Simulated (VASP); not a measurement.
# TiTe (F-43m) in VASP: notebook

Aim: see how the results for TiTe move with the level of theory and the settings. Levels: PBE, r2SCAN. Tasks: single point.

Everything below comes from runs of VASP 6.6.1. Logs are shortened: lines on timing, memory, paths and dates and some standing lists are left out, and cuts for length are marked.

### Step 1. The structure

Symmetry: F-43m, No. 216, cubic system. Conventional cell: a = 6.250 Å, b = 6.250 Å, c = 6.250 Å, α = 90.00°, β = 90.00°, γ = 90.00°. Around Ti (site symmetry -43m) lie 4 Te at 2.71 Å. Te (site symmetry -43m) has 4 Ti at 2.71 Å as nearest neighbours.

The cell comes from a database or a generator and needn't be the stable form of this composition.

### Step 2. Single point, PBE (xy shear strain of -3 %)

The input, INCAR:

```
SYSTEM = TiTe
ALGO = Fast
EDIFF = 1E-7
ENCUT = 520
GGA = PE
ISIF = 2
ISMEAR = -1
LASPH = .TRUE.
LCHARG = .TRUE.
LELF = .TRUE.
LREAL = .FALSE.
LVHAR = .TRUE.
LWAVE = .FALSE.
NBANDS = 16
NELM = 100
PREC = Accurate
SIGMA = 0.03
```

The input, KPOINTS:

```
k-points
0
G
  10 10 10
  0 0 0
```

The input, POSCAR:

```
TiTe
1.0
   -0.0468767952      3.1251196778      3.1251196778
    3.1251196778     -0.0468767952      3.1251196778
    3.0782428826      3.0782428826      0.0000000000
Ti Te
1 1
Direct
    0.0000000000      0.0000000000      0.0000000000
    0.2500000000      0.2500000000      0.2500000000
```

Potentials or basis: VASP PAW PBE potentials, release 64 (Ti_sv, Te).

Command:

```
$ cat potpaw_PBE.64/Ti_sv/POTCAR potpaw_PBE.64/Te/POTCAR > POTCAR
$ mpirun -np 1 vasp_std > vasp.out
```

OUTCAR:

```text
SYSTEM = TiTe
   EDIFF = 1E-7
   ENCUT = 520
   GGA = PE
   ISIF = 2
   ISMEAR = -1
   LASPH = .TRUE.
   LREAL = .FALSE.
   NELM = 100
   PREC = Accurate

 ion  position               nearest neighbor table
   1  0.000  0.000  0.000-   2 2.68   2 2.68   2 2.73   2 2.73
   2  0.250  0.250  0.250-   1 2.68   1 2.68   1 2.73   1 2.73

  LATTYP: Found a body centered orthorhombic cell.
 ALAT       =     4.3532928329
 B/A-ratio  =     1.0304568528
 C/A-ratio  =     1.4357498095

  Lattice vectors:

 A1 = (   0.0468767952,  -3.1251196778,  -3.1251196778)
 A2 = (  -0.0468767952,   3.1251196778,  -3.1251196778)
 A3 = (   3.1251196778,  -0.0468767952,   3.1251196778)

Analysis of symmetry for initial positions (statically):
=====================================================================
 Subroutine PRICEL returns:
 Original cell was already a primitive cell.

 Routine SETGRP: Setting up the symmetry group for a
 body centered orthorhombic supercell.

 Subroutine GETGRP returns: Found  4 space group operations
 (whereof  4 operations were pure point group operations)
 out of a pool of  8 trial point group operations.

The static configuration has the point symmetry C_2v.

Analysis of symmetry for dynamics (positions and initial velocities):
=====================================================================
 Subroutine PRICEL returns:
 Original cell was already a primitive cell.

 Routine SETGRP: Setting up the symmetry group for a
 body centered orthorhombic supercell.

 Subroutine GETGRP returns: Found  4 space group operations
 (whereof  4 operations were pure point group operations)
 out of a pool of  8 trial point group operations.

The dynamic configuration has the point symmetry C_2v.

 Subroutine INISYM returns: Found  4 space group operations
 (whereof  4 operations are pure point group operations),
 and found     1 'primitive' translations

----------------------------------------------------------------------------------------

                                     Primitive cell

  volume of cell :      61.0284

  direct lattice vectors                    reciprocal lattice vectors
    -0.046876795  3.125119678  3.125119678    -0.157629431  0.157629431  0.159993873
     3.125119678 -0.046876795  3.125119678     0.157629431 -0.157629431  0.159993873
     3.078242883  3.078242883  0.000000000     0.162430328  0.162430328 -0.159993873

  length of vectors
     4.419835227  4.419835227  4.353292833     0.274394086  0.274394086  0.279937961

[... 76 lines left out ...]
   LSORBIT =      F    spin-orbit coupling
   LASPH  =      T    aspherical Exc in radial PAW
   ENCUT  =  520.0 eV  38.22 Ry    6.18 a.u.   8.22  8.22  8.09*2*pi/ulx,y,z
   NELM   =    100;   NELMIN=  2; NELMDL= -5     # of ELM steps
   EDIFF  = 0.1E-06   stopping-criterion for ELM
   LREAL  =      F    real-space projection
   EDIFFG = 0.1E-05   stopping-criterion for IOM
   NSW    =      0    number of steps for IOM
   IBRION =     -1    ionic relax: 0-MD 1-quasi-New 2-CG
   NFREE  =      0    steps in history (QN), initial steepest desc. (CG)
   ISIF   =      2    stress and relaxation
   ISYM   =      2    0-nonsym 1-usesym 2-fastsym
   POTIM  = 0.5000    time-step for ionic-motion
   TEBEG  =    0.0;   TEEND  =   0.0 temperature during run
   PSTRESS=    0.0 pullay stress
   NELECT =      18.0000    total number of electrons
   NUPDOWN=      -1.0000    fix difference up-down
   EMIN   =  10.00;   EMAX   =-10.00  energy-range for DOS
   EFERMI =   0.00;   METHOD = LEGACY
   ISMEAR =    -1;   SIGMA  =   0.03  broadening in eV -4-tet -1-fermi 0-gaus
   EFERMI_NEDOS =   21; number of points for ismear=-14 and -15
   IALGO  =     68    algorithm
   IMIX   =      4    mixing-type and parameters
     AMIX     =   0.40;   BMIX     =  1.00
     AMIX_MAG =   1.60;   BMIX_MAG =  1.00
  volume/ion in A,a.u.               =      30.51       205.92
  Fermi-wavevector in a.u.,A,eV,Ry     =   1.089737  2.059304 16.157274  1.187526
  Thomas-Fermi vector in A             =   2.225946
   LORBIT       =      0    0 simple, 1 ext, 2 COOP (PROOUT), +10 PAW based schemes
   GGA     = PE    functional components
   LHFCALC =     F    Hartree Fock is set to
   AEXX    =    0.0000 exact exchange contribution
   IVDW    =     0    specifies the selected vdW correction
   LEPSILON=     F    determine dielectric tensor
   LRPA    =     F    only Hartree local field effects (RPA)
 non-spin polarized calculation
 RMM-DIIS sequential band-by-band and
  energy-cutoff  :      520.00
  volume of cell :       61.03
 maximum number of plane-waves:      1662
 NGX is ok and might be reduce to    36
   NGX = 17   NGY = 17   NGZ = 17

 number of electron      17.9999998 magnetization

 Free energy of the ion-electron system (eV)
  ---------------------------------------------------
  ext. energy  EPLUGINS =         0.00000000
  ---------------------------------------------------
  free energy    TOTEN  =       -11.06570414 eV

  energy without entropy =      -11.04871153  energy(sigma->0) =      -11.05720784

 E-fermi :   5.7196     XC(G=0):  -9.0062

 val. band max:        5.7194202175   @ k =  -0.3000   0.1000   0.3000
 cond. band min:       5.7205128915   @ k =  -0.4000   0.3000   0.2000
 fundamental gap:      0.0010926740
 Fermi energy:         5.7195711525

 k-point     1 :       0.0000    0.0000    0.0000
  band No.  band energies     occupation
      1     -51.8913      2.00000
      2     -28.1868      2.00000
      3     -28.1828      2.00000
      4     -28.1810      2.00000
      5      -6.7264      2.00000
      6       2.4195      2.00000
[... 433 lines left out ...]
      3     -28.1902      2.00000
      4     -28.1844      2.00000
      5      -6.0754      2.00000
      6       1.0052      2.00000
[... 8 lines left out ...]
     15      10.5452      0.00000
     16      12.9671      0.00000

 [... further k-points ...]
[... 5 lines left out ...]
  --------------------------------------------------------------------------------------
  -------------------------------------------------------------------------------------
  Total       -0.0998479     -0.0998479     -0.0841749      0.4493168      0.0000000      0.0000000
  in kB       -2.6213021     -2.6213021     -2.2098395     11.7958991      0.0000000      0.0000000
  external PRESSURE =      -2.4841479 kB  Pullay stress =       0.0000000 kB

 VOLUME and BASIS-vectors are now :
 -----------------------------------------------------------------------------
  energy-cutoff  :      520.00
  volume of cell :       61.03
      direct lattice vectors                 reciprocal lattice vectors
    -0.046876795  3.125119678  3.125119678    -0.157629431  0.157629431  0.159993873
     3.125119678 -0.046876795  3.125119678     0.157629431 -0.157629431  0.159993873
     3.078242883  3.078242883  0.000000000     0.162430328  0.162430328 -0.159993873

 POSITION                                       TOTAL-FORCE (eV/Angst)
 -----------------------------------------------------------------------------------
      0.00000      0.00000      0.00000         0.000000      0.000000     -0.333463
      1.53912      1.53912      1.56256        -0.000000     -0.000000      0.333463
 -----------------------------------------------------------------------------------
    total drift:                               -0.000002     -0.000002      0.001512

  FREE ENERGIE OF THE ION-ELECTRON SYSTEM (eV)
  ---------------------------------------------------
  free  energy   TOTEN  =       -11.0657041438 eV

  energy  without entropy=      -11.0487115330  energy(sigma->0) =      -11.05720784
```

stdout:

```text
POSCAR found type information on POSCAR TiTe
 POSCAR found :  2 types and       2 ions
 scaLAPACK will be used
 LDA part: xc-table for (Slater+PW92), standard interpolation
 POSCAR, INCAR and KPOINTS ok, starting setup
 FFT: planning ... GRIDC
 FFT: planning ... GRID_SOFT
 FFT: planning ... GRID
 WAVECAR not read
 entering main loop
WARNING in EDDRMM: call to ZHEGV failed, returncode =   8  4      5
WARNING in EDDRMM: call to ZHEGV failed, returncode =   8  4     12
WARNING in EDDRMM: call to ZHEGV failed, returncode =   8  4     10
 num prob  num prob  num prob  num prob WARNING in EDDRMM: call to ZHEGV failed, returncode =   6  3     10
 num prob  num prob  num prob  num prob  num prob  num prob WARNING in EDDRMM: call to ZHEGV failed, returncode =   6  3     14
 num prob WARNING in EDDRMM: call to ZHEGV failed, returncode =   8  4     16
 num prob  num prob WARNING in EDDRMM: call to ZHEGV failed, returncode =   6  3     14
 num prob  num prob WARNING in EDDRMM: call to ZHEGV failed, returncode =   6  3     11
WARNING in EDDRMM: call to ZHEGV failed, returncode =   6  3     14
WARNING in EDDRMM: call to ZHEGV failed, returncode =   6  3      7
WARNING in EDDRMM: call to ZHEGV failed, returncode =   6  3      8
WARNING in EDDRMM: call to ZHEGV failed, returncode =   6  3     11
WARNING in EDDRMM: call to ZHEGV failed, returncode =   6  3     11
 num prob  num prob WARNING in EDDRMM: call to ZHEGV failed, returncode =   8  4     14
 num prob  num prob  num prob  num prob  num prob  num prob  num prob  num prob  num prob  num prob  num prob  num prob  num prob  num prob  num prob  num prob RMM:  23    -0.110657041006E+02   -0.11887E-06   -0.81776E-07  6204   0.439E-03    0.475E-02
 num prob  num prob  num prob WARNING in EDDRMM: call to ZHEGV failed, returncode =   8  4     14
```

It took 4.2 min on 1 thread of Intel Xeon Platinum 8488C (Sapphire Rapids), shared host; peak memory 0.32 GiB.

Results:

| Quantity | Value |
| --- | --- |
| Free energy | -11.0657 eV |
| Pressure | -0.2 GPa |
| Largest force | 0.333 eV/Å |
| Band gap on the k mesh | none (metal or under the smearing width) |

Forces in eV/Å, atoms in the order of the input:
```
Ti   0.000  0.000 -0.333
Te   0.000  0.000  0.333
```

Levels at points of the mesh, in eV from the Fermi level:
```csv
k point,band 7,band 8,band 9,band 10,band 11,band 12
"(0.00, 0.00, 0.00)",-3.27,-3.23,0.10,0.10,1.53,2.93
"(0.50, 0.00, 0.00)",-3.15,-3.12,0.18,0.22,0.23,1.59
"(0.50, 0.50, 0.00)",-3.22,-3.09,-0.78,0.13,0.44,0.59
"(0.00, 0.00, 0.50)",-3.18,-3.15,0.18,0.21,0.25,1.50
"(0.50, 0.00, 0.50)",-3.16,-3.16,-0.78,0.13,0.44,0.64
```

Spin-orbit coupling is left out, which matters for the levels of Te.

[end of part 1 of 2]
